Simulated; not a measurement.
**LaN: from a guess to a relaxed structure**

All numbers below come from DFT PBE, scalar-relativistic, plane waves, PAW. Cutoff 420 eV, Gaussian smearing, Γ-centred meshes. Cell and atoms relax first on a coarse mesh and then on a finer one. In between, the cell is made exact in the group found at 0.06 Å. In metals the finer mesh still leaves noise of several meV/atom or more. The steps can't lower the symmetry of their start. No spin polarisation.

A trial structure of LaN was built thus: random cell by space group and Wyckoff sites (P6/mmm, No. 191). The dimensions are guesses.

Space group P6/mmm (No. 191). a = 3.879 Å, b = 3.879 Å, c = 6.474 Å, α = 90.00°, β = 90.00°, γ = 120.00°
```
atom  site  symmetry       x       y       z
  La    2e       6mm  0.0000  0.0000  0.2526
   N    2c      -6m2  0.3333  0.6667  0.0000
```

Formation energies are uncorrected and refer to the elements' standard structures at the same level (N₂ as a molecule).

Problem. Where does the relaxation end?

Solution. The symmetry stays P6/mmm (No. 191). The volume per atom grows by 7.0 %, from 21.1 to 22.6 Å³. The shortest distance stays 2.24 Å (N–N). The energy falls by about 0.16 eV/atom (the start's value is from the coarse mesh). Conventional cell: a = 3.871 Å, c = 6.950 Å. La is surrounded by 6 N at 2.64 Å and 1 La at 2.80 Å; N has 3 N at 2.24 Å and 6 La at 2.64 Å.

```yaml
crystal:
  lattice:
    - [3.87150, 0.00000, 0.00000]
    - [-1.93575, 3.35281, 0.00000]
    - [0.00000, 0.00000, 6.95035]
  atoms:
    - { symbol: La, position: [0.00000, 0.00000, 0.20137] }
    - { symbol: La, position: [0.00000, 0.00000, 0.79863] }
    - { symbol: N, position: [0.33333, 0.66667, 0.00000] }
    - { symbol: N, position: [0.66667, 0.33333, 0.00000] }
```

Problem. How does it come out in energy, and is it a metal?

Solution. The energy over the elements is +0.06 eV/atom and the gap on the 12×12×8 mesh of the 4-atom cell is 0 eV (a metal).

The separate elements lie lower, so it is unstable against them.

The last run used Gaussian smearing of 0.10 eV. A later test with randomly moved atoms led to a structure 803 meV/atom lower, so this end is a saddle point or a shallow minimum. In all, the 3 runs took 26 s on 1 thread of AMD EPYC 9R45 96-Core Processor (Zen 5), on a shared host.
